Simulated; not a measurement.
# Dielectric response of KF (110) films

How well do thin rocksalt KF (110) films screen a perpendicular field?

Calculated with an electronic-structure code; plane-wave DFT, PBE, built-in PAW, in the first sound run; inputs show where later runs differ.

## (1) The starting structure

The cell holds 10 atoms: 5 K and 5 F. Cell: a = 3.783 Å, b = 5.350 Å, c = 25.566 Å, α = 90.0°, β = 90.0°, γ = 90.0°. It derives from KF (rocksalt KF). Vacuum lies along c.

## (2) Relaxing the film, 10 atoms, units 5

The structure is relaxed first, because levels and dipoles at a surface follow the positions of the outer atoms.

input.yaml

```yaml
crystal:
  lattice:
    - [3.78302128, 0.0, 0.0]
    - [0.0, 5.35, 0.0]
    - [0.0, 0.0, 25.5660425587]
  atoms:
    - { symbol: K, position: [0.5, 0.5, 0.3520294539] }
    - { symbol: F, position: [0.5, 0.0, 0.3520294539] }
    - { symbol: K, position: [0.0, 0.0, 0.4260147269] }
    - { symbol: F, position: [0.0, 0.5, 0.4260147269] }
    - { symbol: K, position: [0.5, 0.5, 0.5] }
    - { symbol: F, position: [0.5, 0.0, 0.5] }
    - { symbol: K, position: [0.0, 0.0, 0.5739852731] }
    - { symbol: F, position: [0.0, 0.5, 0.5739852731] }
    - { symbol: K, position: [0.5, 0.5, 0.6479705461] }
    - { symbol: F, position: [0.5, 0.0, 0.6479705461] }
kpoints:
  mp_grid: { grid: [8, 6, 1] }
hamiltonian:
  xc: pbe
scf:
  occupations: { method: fixed }
  convergence: { dr2_threshold: 1.0e-09 }
efield:
  axis: 3
  dipole_correction: true
  ramp_position: 0.97
  ramp_width: 0.06
relax:
  f_tol: 0.003
  max_steps: 100
output:
  write_potential: true
  write_density: true
  volumetric_format: npy
```

The run is started by

```console
dft run input.yaml --threads 8 --pin off --max-ram 12288MiB --backend cpu --events-out ev --progress --plain --runs-dir out
```

Numbers of over 12 decimals in the logs are rounded to 6 here.

Log:

```text
Engine: dft, aarch64-unknown-linux-gnu
Pseudopotentials: kind: paw
Pseudopotential: K, paw, valence charge 9, recommended cutoff 420 eV (normal), K.paw
Pseudopotential: F, paw, valence charge 7, recommended cutoff 420 eV (normal), F.paw
Functional definition: PBE
  parameter kappa = 0.804
  parameter beta = 0.066725
  exchange = pbe_x(kappa = kappa, mu = beta*pi^2/3)
  correlation = pbe_c(beta = beta)
Crystal: 10 atoms, lattice volume = 517.435 Å³
Basis set: ecut = 420 eV, 10061 PW (Γ), exchange–correlation on 54×72×360 points (8 copies of the dense FFT grid, shifted against one another)
Bands: 50, of which v1, the nominal top of the filled ones, is band 40 counted from 1 (39 counted from 0)
Symmetry: 4 space group operations
k-points: 20 of 48
Non-local potential: K, projectors of the file, l = 0: 3, l = 1: 2, l = 2: 2
Non-local potential: F, projectors of the file, l = 0: 2, l = 1: 2, l = 2: 1
PAW form: soft (Blöchl's): semilocal exchange-correlation on the pseudo side does not see the compensation charge
PAW one-centre angular grid: K, 110 points (default); XC on 64 Gauss nodes
PAW one-centre angular grid: F, 110 points (default); XC on 64 Gauss nodes
Initial density: superposition of atomic densities (neutral atoms: chi_scale 0, normalization atom), corrected by the library's trained network
Initial wavefunctions: pseudopotential atomic-orbital guess
Functional: x = pbe(κ = 0.804, μ = 0.219515), c = pbe(β = 0.066725)
SCF iter   1: F=—  HF=-11742.944750 eV  |F-HF|=—  |Δ(HF+E_count)|=         —  Δρ=6.78e-4  dr2=3.72e-3  ethr=1.77e-3  p=0.000 e·Å  D=2.96e-14 V/Å  ΔV_dip=-0.00 eV  dr2_dipole=7.76e-11  V_vac-E_F(+/−)=5.46/5.46 eV  ⟨swp⟩=5.5  Hψ=3218  notcnv=0  defer=153
efield: sawtooth ramp at fractional position 0.9700 (set: `efield.ramp_position`, or a place that a band, a saddle search or an elastic batch's reference lends), width 0.0600; the density the first Hamiltonian is built on has a dipole p = 0.000 e·Å; the dipole correction subtracts the counter field D = 2.96e-14 V/Å, which shifts the + side's vacuum level by -0.00 eV against the − side's; the planar-averaged density in the ramp window peaks in size at 2.3e-6 e/Å³
preconditioner: auto → Resta (q_TF=auto, 1.999 Å⁻¹)  ε∞=1.8  [insulator: Δε(μ)=4.497 eV  Ē_g=14.911 eV  n_scr=60 (ndim 8)  ℏωp=13.7 eV  f_vac=0.613  ε∞_Penn≈1.8  vacuum switching on, ρ_ref=1.6e-2 e/Å³]
SCF iter   2: F=—  HF=-11742.946245 eV  |F-HF|=—  |Δ(HF+E_count)|=   1.50e-3  Δρ=4.36e-4  dr2=7.14e-4  ethr=4.65e-6  p=-0.000 e·Å  D=-2.03e-6 V/Å  ΔV_dip=0.00 eV  dr2_dipole=3.39e-11  V_vac-E_F(+/−)=5.54/5.54 eV  ⟨swp⟩=4.0  Hψ=2001  notcnv=0  defer=160
density mixer auto → msr1: gapped (density of states about μ 0.00 of a free-electron gas's, 60 screened modes)
SCF iter   3: F=—  HF=-11742.946721 eV  |F-HF|=—  |Δ(HF+E_count)|=   4.76e-4  Δρ=1.34e-4  dr2=1.56e-4  ethr=8.92e-7  p=-0.000 e·Å  D=-7.32e-7 V/Å  ΔV_dip=0.00 eV  dr2_dipole=3.09e-12  V_vac-E_F(+/−)=5.54/5.54 eV  ⟨swp⟩=3.1  Hψ=2198  notcnv=0  defer=160
SCF iter   4: F=—  HF=-11742.946962 eV  |F-HF|=—  |Δ(HF+E_count)|=   2.41e-4  Δρ=4.47e-5  dr2=8.33e-6  ethr=1.95e-7  p=0.000 e·Å  D=1.29e-7 V/Å  ΔV_dip=-0.00 eV  dr2_dipole=1.61e-13  V_vac-E_F(+/−)=5.55/5.55 eV  ⟨swp⟩=3.3  Hψ=1588  notcnv=0  defer=160
SCF iter   5: F=—  HF=-11742.946979 eV  |F-HF|=—  |Δ(HF+E_count)|=   1.73e-5  Δρ=9.70e-6  dr2=3.08e-7  ethr=1.04e-8  p=-0.000 e·Å  D=-1.15e-7 V/Å  ΔV_dip=0.00 eV  dr2_dipole=5.62e-14  V_vac-E_F(+/−)=5.56/5.56 eV  ⟨swp⟩=2.0  Hψ=1585  notcnv=0  defer=160
SCF iter   6: F=—  HF=-11742.946786 eV  |F-HF|=—  |Δ(HF+E_count)|=   1.93e-4  Δρ=5.82e-6  dr2=1.28e-7  ethr=3.84e-10  p=0.000 e·Å  D=5.18e-8 V/Å  ΔV_dip=-0.00 eV  dr2_dipole=2.07e-14  V_vac-E_F(+/−)=5.56/5.56 eV  ⟨swp⟩=2.0  Hψ=1700  notcnv=0  defer=160
SCF iter   7: F=—  HF=-11742.946786 eV  |F-HF|=—  |Δ(HF+E_count)|=   6.06e-9  Δρ=1.71e-6  dr2=8.59e-9  ethr=1.59e-10  p=-0.000 e·Å  D=-7.48e-9 V/Å  ΔV_dip=0.00 eV  dr2_dipole=3.15e-17  V_vac-E_F(+/−)=5.56/5.56 eV  ⟨swp⟩=2.0  Hψ=1605  notcnv=0  defer=160
SCF iter   8: F=-11742.946786 eV  HF=-11742.946786 eV  |F-HF|=6.66e-10  |Δ(HF+E_count)|=   1.43e-8  Δρ=2.71e-7  dr2=2.39e-10  ethr=1.25e-12  p=-0.000 e·Å  D=-1.49e-9 V/Å  ΔV_dip=0.00 eV  dr2_dipole=1.13e-16  V_vac-E_F(+/−)=5.56/5.56 eV  ⟨swp⟩=7.0  Hψ=5260  notcnv=0
SCF 1 converged in 8 iterations: F = -11742.946786 eV  dr2 = 2.39e-10
  greatest PAW one-centre occupation: 0.988 electrons in one spin orbital (limit 2), on the K atom at site 6 (counted from 0), in its partial waves of l = 0
relax step   1: F+E_penalty+E_count = -11742.94678639 eV  Δ(F+E_penalty+E_count) = +0.000e0 eV  max|allowed force component| = 2.286e-1 eV/Å  Δτ_max = 0.0000 Å  (8 SCF iters, accepted)
Initial density: handed on by an earlier stage of this run
Initial wavefunctions: those handed on with the density
iter 1 solved again at ethr=1.60e-4 eV; its pass at ethr=3.10e-3 eV (dr2=1.28e-1 eV) is discarded
SCF iter   1: F=—  HF=-11743.042039 eV  |F-HF|=—  |Δ(HF+E_count)|=         —  Δρ=3.50e-3  dr2=1.29e-1  ethr=1.60e-4  p=-0.000 e·Å  D=-1.49e-9 V/Å  ΔV_dip=0.00 eV  dr2_dipole=4.74e-15  V_vac-E_F(+/−)=5.73/5.73 eV  ⟨swp⟩=1.1  Hψ=3331  notcnv=0  defer=136
efield: sawtooth ramp at fractional position 0.9700 (set: `efield.ramp_position`, or a place that a band, a saddle search or an elastic batch's reference lends), width 0.0600; the density the first Hamiltonian is built on has a dipole p = -0.000 e·Å; the dipole correction subtracts the counter field D = -1.49e-9 V/Å, which shifts the + side's vacuum level by +0.00 eV against the − side's; the planar-averaged density in the ramp window peaks in size at 2.0e-7 e/Å³
preconditioner: auto → Resta (q_TF=auto, 1.999 Å⁻¹)  ε∞=1.8  [insulator: Δε(μ)=4.637 eV  Ē_g=14.918 eV  n_scr=60 (ndim 8)  ℏωp=13.7 eV  f_vac=0.612  ε∞_Penn≈1.8  vacuum switching on, ρ_ref=1.6e-2 e/Å³]
SCF iter   2: F=—  HF=-11742.995561 eV  |F-HF|=—  |Δ(HF+E_count)|=   4.65e-2  Δρ=1.53e-3  dr2=2.45e-2  ethr=1.60e-4  p=-0.000 e·Å  D=-2.07e-8 V/Å  ΔV_dip=0.00 eV  dr2_dipole=6.35e-16  V_vac-E_F(+/−)=5.56/5.56 eV  ⟨swp⟩=2.0  Hψ=1251  notcnv=0  defer=157  κ⁻¹=1.0e0(r=1)
density mixer auto → broyden: gapped, where msr1 would fit the directions that read negative (density of states about μ 0.00 of a free-electron gas's, 60 screened modes)
SCF iter   3: F=—  HF=-11742.986353 eV  |F-HF|=—  |Δ(HF+E_count)|=   9.21e-3  Δρ=5.85e-4  dr2=1.24e-3  ethr=3.07e-5  p=-0.000 e·Å  D=-1.05e-8 V/Å  ΔV_dip=0.00 eV  dr2_dipole=1.52e-15  V_vac-E_F(+/−)=5.49/5.49 eV  ⟨swp⟩=2.7  Hψ=1443  notcnv=0  defer=160  κ⁻¹=7.8e-2(r=2)
[...]
SCF iter   9: F=-11742.990078 eV  HF=-11742.990078 eV  |F-HF|=1.15e-10  |Δ(HF+E_count)|=  5.31e-10  Δρ=2.13e-7  dr2=8.82e-11  ethr=1.25e-12  p=-0.000 e·Å  D=-1.68e-8 V/Å  ΔV_dip=0.00 eV  dr2_dipole=7.06e-16  V_vac-E_F(+/−)=5.62/5.62 eV  ⟨swp⟩=6.0  Hψ=4862  notcnv=0
SCF 3 converged in 9 iterations: F = -11742.990078 eV  dr2 = 8.82e-11
relax step   3: F+E_penalty+E_count = -11742.99007753 eV  Δ(F+E_penalty+E_count) = -4.045e-3 eV  max|allowed force component| = 5.712e-2 eV/Å  Δτ_max = 0.0373 Å  (9 SCF iters, accepted)
SCF iter   1: F=—  HF=-11742.991832 eV  |F-HF|=—  |Δ(HF+E_count)|=         —  Δρ=2.62e-4  dr2=1.12e-3  ethr=3.07e-5  p=-0.000 e·Å  D=-1.68e-8 V/Å  ΔV_dip=0.00 eV  dr2_dipole=4.39e-15  V_vac-E_F(+/−)=5.62/5.62 eV  ⟨swp⟩=4.2  Hψ=1813  notcnv=0  defer=160
efield: sawtooth ramp at fractional position 0.9700 (set: `efield.ramp_position`, or a place that a band, a saddle search or an elastic batch's reference lends), width 0.0600; the density the first Hamiltonian is built on has a dipole p = -0.000 e·Å; the dipole correction subtracts the counter field D = -1.68e-8 V/Å, which shifts the + side's vacuum level by +0.00 eV against the − side's; the planar-averaged density in the ramp window peaks in size at 2.5e-7 e/Å³
preconditioner: auto → Resta (q_TF=auto, 1.999 Å⁻¹)  ε∞=1.8  [insulator: Δε(μ)=4.579 eV  Ē_g=14.911 eV  n_scr=60 (ndim 8)  ℏωp=13.7 eV  f_vac=0.614  ε∞_Penn≈1.8  vacuum switching on, ρ_ref=1.6e-2 e/Å³]
SCF iter   2: F=—  HF=-11742.991549 eV  |F-HF|=—  |Δ(HF+E_count)|=   2.82e-4  Δρ=1.14e-4  dr2=1.86e-4  ethr=1.40e-6  p=0.000 e·Å  D=1.66e-9 V/Å  ΔV_dip=-0.00 eV  dr2_dipole=8.28e-15  V_vac-E_F(+/−)=5.58/5.58 eV  ⟨swp⟩=2.0  Hψ=1341  notcnv=0  defer=160  κ⁻¹=1.0e0(r=1)
density mixer auto → broyden: gapped, where msr1 would fit the directions that read negative (density of states about μ 0.00 of a free-electron gas's, 60 screened modes)
SCF iter   3: F=—  HF=-11742.991524 eV  |F-HF|=—  |Δ(HF+E_count)|=   2.51e-5  Δρ=4.36e-5  dr2=9.27e-6  ethr=2.33e-7  p=-0.000 e·Å  D=-3.23e-8 V/Å  ΔV_dip=0.00 eV  dr2_dipole=6.54e-15  V_vac-E_F(+/−)=5.56/5.56 eV  ⟨swp⟩=2.8  Hψ=1575  notcnv=0  defer=160  κ⁻¹=5.6e-2(r=2)
SCF iter   4: F=—  HF=-11742.991533 eV  |F-HF|=—  |Δ(HF+E_count)|=   9.10e-6  Δρ=2.07e-5  dr2=1.62e-6  ethr=1.16e-8  p=-0.000 e·Å  D=-1.34e-8 V/Å  ΔV_dip=0.00 eV  dr2_dipole=1.31e-15  V_vac-E_F(+/−)=5.56/5.56 eV  ⟨swp⟩=2.0  Hψ=1591  notcnv=0  defer=148  κ⁻¹=8.4e-3(r=3)
SCF iter   5: F=—  HF=-11742.991337 eV  |F-HF|=—  |Δ(HF+E_count)|=   1.96e-4  Δρ=7.04e-6  dr2=1.41e-7  ethr=2.03e-9  p=0.000 e·Å  D=2.33e-10 V/Å  ΔV_dip=-0.00 eV  dr2_dipole=2.38e-15  V_vac-E_F(+/−)=5.55/5.55 eV  ⟨swp⟩=2.0  Hψ=1497  notcnv=0  defer=123  κ⁻¹=5.1e-4(r=4)
SCF iter   6: F=—  HF=-11742.991337 eV  |F-HF|=—  |Δ(HF+E_count)|=   4.55e-8  Δρ=1.79e-6  dr2=7.79e-9  ethr=1.76e-10  p=-0.000 e·Å  D=-1.63e-8 V/Å  ΔV_dip=0.00 eV  dr2_dipole=1.09e-15  V_vac-E_F(+/−)=5.55/5.55 eV  ⟨swp⟩=2.0  Hψ=1512  notcnv=0  defer=134  κ⁻¹=4.7e-5(r=5)
SCF iter   7: F=—  HF=-11742.991337 eV  |F-HF|=—  |Δ(HF+E_count)|=   2.12e-9  Δρ=7.74e-7  dr2=1.21e-9  ethr=1.25e-12  p=-0.000 e·Å  D=-8.95e-9 V/Å  ΔV_dip=0.00 eV  dr2_dipole=2.15e-15  V_vac-E_F(+/−)=5.55/5.55 eV  ⟨swp⟩=7.0  Hψ=5026  notcnv=0  κ⁻¹=5.4e-6(r=6)
SCF iter   8: F=-11742.991337 eV  HF=-11742.991337 eV  |F-HF|=2.00e-11  |Δ(HF+E_count)|=  9.64e-10  Δρ=1.64e-7  dr2=8.62e-11  ethr=1.25e-12  p=0.000 e·Å  D=7.36e-9 V/Å  ΔV_dip=-0.00 eV  dr2_dipole=9.59e-18  V_vac-E_F(+/−)=5.55/5.55 eV  ⟨swp⟩=6.5  Hψ=4855  notcnv=0
SCF 4 converged in 8 iterations: F = -11742.991337 eV  dr2 = 8.62e-11
relax step   4: F+E_penalty+E_count = -11742.99133743 eV  Δ(F+E_penalty+E_count) = -1.260e-3 eV  max|allowed force component| = 2.715e-3 eV/Å  Δτ_max = 0.0152 Å  (8 SCF iters, accepted)
NSCF: frozen V_eff on 20 k-points
the search or the solves at the SCF's close seem to have found levels that the self-consistency loop had missed (the run counts 1). By its estimate they hold under 1e-12 electrons; where the run keeps them, the occupations were computed again with them
WARN: The output density's exchange-correlation potential varies sharply where the density is thin. Do not read a vacuum level from v_tot or v_xc, or from such a field of the output density. On a cell that repeats whose density bears no net charge and no dipole along the vacuum's axis use v_es (v_loc + v_h of the components); under efield.dipole_correction with no amplitude use v_es + v_field, which holds any externa [...]
SCF converged after 8 iterations
Stability not checked: this state was not tested for a lower state beside it, because the mixer in use, unlike msr1, does not test its closes by its own steps (another_mixer; see scf.mixing.algorithm and scf.lower_state_search)
Free energy (F): -11742.991337 eV
Harris-Foulkes:  -11742.991337 eV  (|F-HF|=2.00e-11)
Internal energy: -11742.991337 eV  (E = F + TS)
E sigma→0 (E₀):  -11742.991337 eV
Fermi energy:    -2.739735 eV
Dipole field:    D = 0.000000 V/Å  (p = 0.000000 e·Å, saw-weighted, corrected)
Work function:   Φ+ = 5.5531 eV   Φ− = 5.5531 eV
Levels:          The Fermi level and band energies are counted from a zero that moves with the ramp; work functions are not
--- Per-component energies (eV) ---
  E_band       = -1014.938720
  E_kinetic    = 2308.265838
  E_local      = -54502.669482  (includes V_loc(G=0)·N_el)
  E_nonlocal   = 429.520081
  E_hartree    = 26283.375993
  E_xc         = -1081.151713
  E_vxc        = -1343.811003  (∫ρ·V_xc dr)
  E_paw        = -4910.531122  (= ΣΔE_a)
  E_vpaw       = -473.006279  (= ΣTr[D̂ρ^β])
  E_aug_tail   = 0.010283  (compensation charges beyond the density's cutoff)
  E_efield     = 0.000000  (sawtooth field / dipole correction)
  E_vefield    = -0.000000  (∫n·V_field dr)
  E_ewald      = 19730.188784
  E_smearing   = -0.000000  (= −TS)
  E_closure    = 0.000000  (closes the sum)
  Σ components = -11742.991337   (vs F -11742.991337, Δ=0.00e0)
--- Forces (eV/Å), atoms counted from 1 ---
  atom   1  K      0.00000000     0.00000000    -0.00001272
  atom   2  F      0.00000000     0.00000000     0.00033819
  atom   3  K      0.00000000     0.00000000    -0.00271491
  atom   4  F      0.00000000     0.00000000     0.00068722
  atom   5  K      0.00000000     0.00000000    -0.00000001
  atom   6  F      0.00000000     0.00000000     0.00000001
  atom   7  K      0.00000000     0.00000000     0.00271485
  atom   8  F      0.00000000     0.00000000    -0.00068709
  atom   9  K      0.00000000     0.00000000     0.00001265
  atom  10  F      0.00000000     0.00000000    -0.00033815
  max |Σ_I F_I| component: 4.01e-8 eV/Å
--- Band table (eV; the first three rows and the last of 20) ---
  k-point 0: bands = [... 36 lower, -2.9091, -2.8988, -2.7622, -2.7397, 1.8545, 1.9439, 2.9053, 3.4537, ... 6 higher]
  k-point 1: bands = [... 36 lower, -2.9885, -2.9030, -2.7680, -2.7455, 2.0131, 2.0890, 3.0641, 3.6172, ... 6 higher]
  k-point 2: bands = [... 36 lower, -2.9957, -2.9139, -2.7794, -2.7569, 2.4277, 2.4798, 3.5062, 3.9660, ... 6 higher]
  k-point 19: bands = [... 36 lower, -3.0431, -3.0026, -2.8868, -2.8808, 4.6423, 4.6448, 5.2894, 5.3676, ... 6 higher]
--- Relaxed structure (4 steps of the walk, 4 accepted, 0 SCFs on fresh bases) ---
  F+E_penalty+E_count = -11742.99133743 eV   max|allowed force component| = 2.715e-3 eV/Å
  atoms:
    - { symbol: K, position: [0.500000, 0.500000, 0.352030] }
    - { symbol: F, position: [0.500000, 0.0, 0.353446] }
    - { symbol: K, position: [0.0, 0.0, 0.423143] }
    - { symbol: F, position: [0.0, 0.500000, 0.422227] }
    - { symbol: K, position: [0.500000, 0.500000, 0.500000] }
    - { symbol: F, position: [0.500000, 0.0, 0.500000] }
    - { symbol: K, position: [0.0, 0.0, 0.576857] }
    - { symbol: F, position: [0.0, 0.500000, 0.577773] }
    - { symbol: K, position: [0.500000, 0.500000, 0.647970] }
    - { symbol: F, position: [0.500000, 0.0, 0.646554] }
```

Run time: 20 s. Hardware: 8 threads of Arm Neoverse V2, shared host; peak memory 1.4 GiB; 2.6 min of CPU time.

Step by step:

```csv
step,energy less that of the first step (eV),largest force component (eV/Å)
1,0.0000,0.2286
2,-0.0392,0.1171
3,-0.0433,0.0571
4,-0.0446,0.0027
```

Forces are held to the 4 operations that the run works with; a distortion that breaks them can't arise in this run.

The atoms that moved most (Å):

```csv
atom,dx,dy,dz,length
F4,0.000,0.000,-0.097,0.097
F8,0.000,0.000,0.097,0.097
K7,0.000,0.000,0.073,0.073
K3,0.000,0.000,-0.073,0.073
F2,0.000,0.000,0.036,0.036
F10,0.000,0.000,-0.036,0.036
```

Final coordinates:

```cif
data_structure
_symmetry_space_group_name_H-M 'P 1'
_symmetry_Int_Tables_number 1
_cell_length_a 3.7830
_cell_length_b 5.3500
_cell_length_c 25.5660
_cell_angle_alpha 90.000
_cell_angle_beta 90.000
_cell_angle_gamma 90.000
_cell_volume 517.44
loop_
_atom_site_label
_atom_site_type_symbol
_atom_site_fract_x
_atom_site_fract_y
_atom_site_fract_z
_atom_site_occupancy
K1 K 0.50000 0.50000 0.35203 1
F2 F 0.50000 0.00000 0.35345 1
K3 K 0.00000 0.00000 0.42314 1
F4 F 0.00000 0.50000 0.42223 1
K5 K 0.50000 0.50000 0.50000 1
F6 F 0.50000 0.00000 0.50000 1
K7 K 0.00000 0.00000 0.57686 1
F8 F 0.00000 0.50000 0.57777 1
K9 K 0.50000 0.50000 0.64797 1
F10 F 0.50000 0.00000 0.64655 1
```

Numbers from this step:

```
gap on the k-mesh             : 4.594 eV
dipole along the normal       : 2.85e-8 e·Å
ionisation energy, upper face : 5.553 eV
electron affinity, upper face : 0.9588 eV
```

Running mean over 1.892 Å of the planar mean; the ramp of the sawtooth is left out. The electron's electrostatic potential energy less the highest filled level by z:

```csv
z (Å),electron's electrostatic potential energy less the highest filled level (eV)
3.0,5.55
3.5,5.55
4.0,5.55
4.5,5.55
5.0,5.55
5.5,5.55
6.0,5.55
6.5,5.54
7.0,5.47
7.5,5.05
8.0,3.46
8.5,1.58
9.0,0.871
9.5,0.544
10.0,0.398
10.5,0.639
11.0,0.809
11.5,1.03
12.0,1.04
12.5,0.815
13.0,0.801
13.5,1.02
14.0,1.05
14.5,0.827
15.0,0.675
15.5,0.409
16.0,0.504
16.5,0.833
17.0,1.42
17.5,3.18
18.0,4.92
18.5,5.45
19.0,5.53
19.5,5.55
20.0,5.55
20.5,5.55
21.0,5.55
21.5,5.55
22.0,5.55
22.5,5.55
```

The relaxation took 4 steps and lowered the energy by 0.045 eV; the largest force on the free atoms ends at 0.0027 eV/Å.

The gap is 4.59 eV, with the valence edge 5.55 eV and the conduction edge 0.96 eV under the upper vacuum level.

(Continued in part 2 of 5.)

[Logs are printed without paths, hosts, clocks, repeated set-up lines and the standing remarks that a program may print on its own settings, such as how far it seeks lower states.]

[Hosts, paths, dates, database ids (printed as entryN), source tags and the programs' standing remarks are cut or masked in the printed files.]

[Maps of the electrostatic potential energy from the program leave out the sawtooth potential of an applied field or a dipole correction, so their vacuum need not be flat; planar profiles and work functions include it.]
